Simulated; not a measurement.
# LuSe (CsCl type): a single-point run

Wanted: a converged single-point run for LuSe (CsCl type), and a check of what comes out. The structure is shown as the input types it.

Computed with an electronic-structure code (DFT PBE, scalar-relativistic, plane waves, PAW, unless a step's input says otherwise).

**1. The structure to begin with**

Symmetry: Pm-3m, No. 221, cubic system. The conventional cell has a = 3.489 Å, b = 3.489 Å, c = 3.489 Å, α = 90.00°, β = 90.00°, γ = 90.00°. Lu (site symmetry m-3m) is surrounded by 8 Se at 3.02 Å. Se (site symmetry m-3m) has 8 Lu at 3.02 Å as nearest neighbours.

Coordinates:

```
Lu Se
1.0
     3.48933    0.00000    0.00000
     0.00000    3.48933    0.00000
     0.00000    0.00000    3.48933
Lu Se
1 1
Direct
  0.00000 0.00000 0.00000
  0.50000 0.50000 0.50000
```

**2. Input and run**

File input.yaml:

```yaml
crystal:
  lattice:
    - [3.4893300141, 0.0, 0.0]
    - [0.0, 3.4893300141, 0.0]
    - [0.0, 0.0, 3.4893300141]
  atoms:
    - { symbol: Lu, position: [0.0, 0.0, 0.0] }
    - { symbol: Se, position: [0.5, 0.5, 0.5] }
basis:
  ecutwfc: "120 eV"
  ecutrho_ratio: 4
kpoints:
  mp_grid: { grid: [10, 10, 10] }
hamiltonian:
  xc: pbe
scf:
  occupations: { method: gaussian, width: 0.05 }
  max_iter: 50
output:
  forces: true
  stress: true
```

The run is started by

```console
$ dft run input.yaml --threads 2 --pin off --max-ram 2662MiB --backend cpu --events-out ev --progress --plain --runs-dir out
```

Q: Will this input give a usable result? If not, why, and what should change?

The program finished normally, with warnings (cutoff below recommended). Its log warns: «basis.ecutwfc = 120 eV is below the records' recommended 420 eV ...»

The suspect setting: basis.ecutwfc is 120 eV. With so few plane waves the basis is incomplete by a wide margin. The potentials' recommended cutoff is 420 eV.

The test: set basis.ecutwfc to 420.

Timing: of two timed runs behind this (inputs of 2 atoms), the shorter needed 0.93 s of wall time and the longer 2.7 s, on 2 threads of Arm Neoverse V1. Among them: PBE single point, 2.7 s. The hosts were shared with other jobs. The program was a development build.
